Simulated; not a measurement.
Theory: DFT PBE, scalar-relativistic, plane waves, PAW. All cells share a 420 eV cutoff and Γ-centred k meshes spaced at most about 0.3 Å⁻¹ (about 0.25 or finer for metals, 2π included). No spin polarisation.

Each guess is relaxed in cell and atoms at zero pressure, on a coarse mesh first where it starts far from rest and then on a converged one. The steps can't lower the symmetry of the start, but it can rise. Energies are static (0 K, no zero-point motion).

Two unrelaxed guesses for Si2C3:

Guess 1.

```
CELL_PARAMETERS angstrom
6.55048 0.00000 0.00000
0.00000 6.55048 0.00000
0.00000 0.00000 3.67128
ATOMIC_POSITIONS crystal
Si 0.10905 0.60905 0.00000
Si 0.39095 0.10905 0.00000
Si 0.60905 0.89095 0.00000
Si 0.89095 0.39095 0.00000
C 0.17595 0.32405 0.50000
C 0.32405 0.82405 0.50000
C 0.82405 0.67595 0.50000
C 0.67595 0.17595 0.50000
C 0.00000 0.00000 0.00000
C 0.50000 0.50000 0.00000
```

Guess 2.

```
CELL_PARAMETERS angstrom
-2.43774 2.43774 3.50411
2.43774 -2.43774 3.50411
2.43774 2.43774 -3.50411
ATOMIC_POSITIONS crystal
Si 0.50000 0.00000 0.50000
Si 0.00000 0.50000 0.50000
C 0.50000 0.50000 0.00000
C 0.77524 0.77524 0.00000
C 0.22476 0.22476 0.00000
```

Task: Do they relax into the same structure? If not, which is lower?

Result: No. Guess 2 ends lower, by 0.50 eV/atom. Guess 1: P4/mbm at 15.8 Å³/atom → P4/mbm at 9.1 Å³/atom; Guess 2: I4/mmm at 16.7 Å³/atom → I4/mmm at 15.2 Å³/atom. Counting C atoms around Si (those within 1.25 times the shortest such distance or 1.15 times the sum of covalent radii, 1.27 where that leaves under three), the end of guess 1 has Si 4 and the end of guess 2 has Si 6. The end of guess 2 holds C–C pairs (shortest 1.45 Å); in the end of guess 1 the shortest C–C distance is 2.52 Å. End of guess 1. Conventional cell: a = 5.582 Å, c = 2.921 Å. Si has 2 C at 1.91 Å and 2 C at 2.08 Å; around C on a site of symmetry m2m lie 2 Si at 1.91 Å; C on a site of symmetry 4/m is surrounded by 4 Si at 2.08 Å. End of guess 2. Conventional cell: a = 3.859 Å, c = 10.182 Å. Si has 2 C at 1.93 Å and 4 C at 2.06 Å; C on a site of symmetry 4/mmm has 4 Si at 1.93 Å; C on a site of symmetry 4mm has 1 C at 1.45 Å and 4 Si at 2.06 Å.

Ends held by symmetry can be saddle points. Neither end is the lowest form computed: that has Si and C ordered on diamond sites, space group R3m (No. 160) and lies 1.29 eV/atom below the better end. Even the lowest of the cells shown lies +1.43 eV/atom against the elements. Weakly bound directions are ill-defined at this level, which has no dispersion term (I4/mmm), and this can change margins and order among such cells. Some structure types and database cells were kept out of the candidates from the start, so a known form may be missing.
